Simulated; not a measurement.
# Relaxing nickel (diamond)

Theory: DFT, RPBE, plane waves (420 eV) with PAW, scalar-relativistic. The PAW files were generated under PBE, with cores re-solved for the functional.

k-point mesh 11×11×11, Fermi-Dirac smearing 0.05 eV, starting moments 0.80, -0.80 μB. Cell and atoms relax.

Starting structure:

```cif
data_structure
_symmetry_space_group_name_H-M 'P 1'
_symmetry_Int_Tables_number 1
_cell_length_a 3.4697
_cell_length_b 3.4697
_cell_length_c 3.4697
_cell_angle_alpha 60.000
_cell_angle_beta 60.000
_cell_angle_gamma 60.000
_cell_volume 29.54
loop_
_atom_site_label
_atom_site_type_symbol
_atom_site_fract_x
_atom_site_fract_y
_atom_site_fract_z
_atom_site_occupancy
Ni1 Ni 0.12500 0.12500 0.12500 1
Ni2 Ni 0.87500 0.87500 0.87500 1
```

Task: What cell does the relaxation end in?

Result: Fd-3m (spin ignored) with a = 5.164 Å; 17.21 Å³ per atom against 14.77 at the start (16.6 %).

Task: How much energy does the relaxation gain?

Result: 116.9 meV per atom.

Task: Which magnetic state does it end in?

Result: ferromagnetic, net 0.82 μB per atom; moments -0.86 ×2 μB.

The RPBE relaxation behind this (2 atoms in its input) took 41 s on 2 threads (processor not recorded). The program was a development build.
